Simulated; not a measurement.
Level of theory: DFT PBE, scalar-relativistic, plane waves, PAW. All cells share a 420 eV cutoff and Γ-centred k meshes spaced about 0.3 Å⁻¹ or finer (0.25 for metals, 2π included). These runs have no spin polarisation.

These are static total energies at zero pressure.

Two relaxed structures of Sc4S3:

A.

```cif
data_structure
_symmetry_space_group_name_H-M 'P-6m2'
_symmetry_Int_Tables_number 187
_cell_length_a 3.5890
_cell_length_b 3.5890
_cell_length_c 12.2509
_cell_angle_alpha 90.000
_cell_angle_beta 90.000
_cell_angle_gamma 120.000
_cell_volume 136.66
loop_
_atom_site_label
_atom_site_type_symbol
_atom_site_symmetry_multiplicity
_atom_site_Wyckoff_symbol
_atom_site_fract_x
_atom_site_fract_y
_atom_site_fract_z
_atom_site_occupancy
Sc1 Sc 2 i 0.66667 0.33333 0.86394 1
Sc2 Sc 2 h 0.33333 0.66667 0.37306 1
S1 S 2 g 0.00000 0.00000 0.74294 1
S2 S 1 c 0.33333 0.66667 0.00000 1
```

B.

```cif
data_structure
_symmetry_space_group_name_H-M 'I4/mmm'
_symmetry_Int_Tables_number 139
_cell_length_a 5.1371
_cell_length_b 5.1371
_cell_length_c 10.3163
_cell_angle_alpha 90.000
_cell_angle_beta 90.000
_cell_angle_gamma 90.000
_cell_volume 272.24
loop_
_atom_site_label
_atom_site_type_symbol
_atom_site_symmetry_multiplicity
_atom_site_Wyckoff_symbol
_atom_site_fract_x
_atom_site_fract_y
_atom_site_fract_z
_atom_site_occupancy
Sc1 Sc 4 e 0.00000 0.00000 0.25824 1
Sc2 Sc 4 c 0.00000 0.50000 0.00000 1
S1 S 4 d 0.00000 0.50000 0.25000 1
S2 S 2 b 0.50000 0.50000 0.00000 1
```

Problem. Which form is favoured at zero pressure, and by what margin per atom?

Solution. B is lower, by 30 meV/atom. A has space group P-6m2 (No. 187), 19.5 Å³/atom and no gap on its mesh; B has space group I4/mmm (No. 139), 19.4 Å³/atom and no gap. Counting S atoms around Sc (those within 1.25 times the shortest such distance or 1.15 times the sum of covalent radii; a slash parts the counts of unlike sites), A has Sc 3/6 and B has Sc 4/5. In A, around Sc on its first site lie 6 S at 2.55–2.66 Å; Sc on its second site has 3 S at 2.51 Å and 1 Sc at 3.11 Å; S on a site of symmetry 3m is surrounded by 6 Sc at 2.51–2.55 Å; 1 more site not described. In B, around Sc on a site of symmetry 4mm lie 5 S at 2.49–2.57 Å; Sc on a site of symmetry mmm has 4 S at 2.57–2.58 Å; around S on a site of symmetry -4m2 lie 6 Sc at 2.57–2.58 Å; 1 more site not described. Both come from trial cells of a structure search, whose lowest cell (R-3m, 19.1 Å³/atom) lies 29 meV/atom below the lower of the two.

Trial moments fell under 0.15 μB along the way in P-6m2 and I4/mmm; another start might hold them. With atoms moved at random, B came back. A had no clear such test and can be a saddle point. Some types were kept out of the candidates beforehand, so the set may lack a known form.

Wall times with 7 atoms in the input, where recorded: PBE single point (2 runs), 13 to 19 s each; PBE cell relaxation (3 runs), 39 s to 3.3 min each. They ran on one thread of Intel Xeon 6975P-C (Granite Rapids). Launch command: `dft run input.yaml --threads 1 --pin off --max-ram 2560MiB --backend cpu --events-out ev --progress --plain --runs-dir out`. Each time covers all that its run computed. The hosts were shared, and the program was a development build.
